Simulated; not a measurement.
An input:

```yaml
crystal:
  lattice:
    - [-1.3921116447, 1.3921116447, 1.3921116447]
    - [1.3921116447, -1.3921116447, 1.3921116447]
    - [1.3921116447, 1.3921116447, -1.3921116447]
  atoms:
    - { symbol: Cr, position: [0.0, 0.0, 0.0] }
hamiltonian:
  xc: revpbe
  pseudopotentials:
    kind: paw
    paw:
      Cr: "pseudopotentials/Cr.paw"
basis:
  ecutwfc: 420
  fft_grid_basis: typed
kpoints:
  mp_grid: { grid: [25, 25, 25], shift: [0, 0, 0] }
magnetization:
  spin_polarized: false
scf:
  occupations: { method: fermi_dirac, width: 0.1 }
output:
  stress: true
```

Terminal output

```
Engine: dft, aarch64-unknown-linux-gnu
Pseudopotentials: kind: paw
Pseudopotential: Cr, paw, valence charge 14, recommended cutoff 420 eV (normal) 
Functional definition: revPBE
  parameter kappa = 1.245
  parameter beta = 0.06672455060314922
  exchange = pbe_x(kappa = kappa, mu = beta*pi^2/3)
  correlation = pbe_c(beta = beta)
Crystal: 1 atoms, lattice volume = 10.792 Å³
Basis set: ecut = 420 eV, 201 PW (Γ)
Bands: 11, of which v1, the nominal top of the filled ones, is band 7 counted from 1 (6 counted from 0)
Symmetry: 48 space group operations
Space group: Im-3m (ITA 229), of the structure as read, at distance tolerance 2.2e-5 Å
k-points: 455 of 15625
Non-local potential: Cr, projectors of the file, l = 0: 3, l = 1: 2, l = 2: 3, l = 3: 1
PAW form: soft (Blöchl's): semilocal exchange-correlation on the pseudo side does not see the compensation charge
PAW frozen core: Cr, regenerated for the run's functional, and the local potential with it (the file was generated under x = pbe(κ = 0.804, μ = 0.2195149727645171), c = pbe(β = 0.06672455060314922))
PAW one-centre angular grid: Cr, 590 points (default); XC on 64 Gauss nodes
Initial density: superposition of atomic densities (neutral atoms: chi_scale 0, normalization atom), corrected by the library's trained network
Initial wavefunctions: pseudopotential atomic-orbital guess
Functional: x = revpbe(κ = 1.245, μ = 0.2195149727645171), c = pbe(β = 0.06672455060314922)
SCF iter   1: F=—  HF=-3380.884240 eV  |F-HF|=—  |Δ(HF+E_count)|=         —  Δρ=3.83e-3  dr2=2.94e-4  ethr=1.77e-3  ⟨swp⟩=3.9  Hψ=24730  notcnv=0
SCF iter   2: F=—  HF=-3380.884635 eV  |F-HF|=—  |Δ(HF+E_count)|=   3.95e-4  Δρ=1.89e-3  dr2=7.12e-5  ethr=2.10e-6  ⟨swp⟩=2.0  Hψ=10212  notcnv=0
SCF iter   3: F=—  HF=-3380.884819 eV  |F-HF|=—  |Δ(HF+E_count)|=   1.83e-4  Δρ=1.05e-3  dr2=7.71e-5  ethr=5.09e-7  ⟨swp⟩=2.2  Hψ=7721  notcnv=0
SCF iter   4: F=—  HF=-3380.884799 eV  |F-HF|=—  |Δ(HF+E_count)|=   2.04e-5  Δρ=4.56e-5  dr2=1.02e-7  ethr=5.09e-7  ⟨swp⟩=3.0  Hψ=8416  notcnv=0
iter 5 did not close the SCF: its close was put off for the readings that it lacked (scf_convergence_deferred on its scf_iter line)
SCF iter   5: F=-3380.884799 eV  HF=-3380.884799 eV  |F-HF|=2.28e-9  |Δ(HF+E_count)|=   1.16e-8  Δρ=8.38e-6  dr2=1.87e-9  ethr=7.28e-10  ⟨swp⟩=2.9  Hψ=8819  notcnv=0
SCF iter   6: F=-3380.884799 eV  HF=-3380.884799 eV  |F-HF|=3.18e-12  |Δ(HF+E_count)|=   2.39e-9  Δρ=4.28e-7  dr2=4.65e-12  ethr=1.34e-11  ⟨swp⟩=1.3  Hψ=14501  notcnv=0
SCF 1 converged in 6 iterations: F = -3380.884799 eV  dr2 = 4.65e-12
SCF converged after 6 iterations
Free energy (F): -3380.884799 eV
Harris-Foulkes:  -3380.884799 eV  (|F-HF|=3.18e-12)
Internal energy: -3380.861821 eV  (E = F + TS)
E sigma→0 (E₀):  -3380.873310 eV
Entropy (-TS):   -0.022977 eV (-22.977 meV/atom)
Fermi energy:    21.126919 eV
--- Per-component energies (eV) ---
  E_band       = -122.572782
  E_kinetic    = 345.596813
  E_local      = -1114.410517  (includes V_loc(G=0)·N_el)
  E_nonlocal   = 78.233644
  E_hartree    = 493.803889
  E_xc         = -141.104465
  E_vxc        = -179.952332  (∫ρ·V_xc dr)
  E_paw        = -1198.423555  (= ΣΔE_a)
  E_vpaw       = -239.648551  (= ΣTr[D̂ρ^β])
  E_aug_tail   = 0.000326  (compensation charges beyond the density's cutoff)
  E_ewald      = -1844.521531
  E_core_change = -0.036424  (= ΣΔE_core)
  E_smearing   = -0.022977  (= −TS)
  E_closure    = 0.000000  (closes the sum)
  Σ components = -3380.884799   (vs F -3380.884799, Δ=0.00e0)
--- Stress (GPa, compression-positive) ---
       24.497835      -0.000000      -0.000000
        0.000000      24.497835      -0.000000
       -0.000000      -0.000000      24.497835
  P = ⅓ Tr σ = 24.4978 GPa (244.978 kbar)
```

Cost: a run of the revPBE equation of state behind this took 0.91 s (wall time) on 4 threads (processor not recorded). The program was a development build.
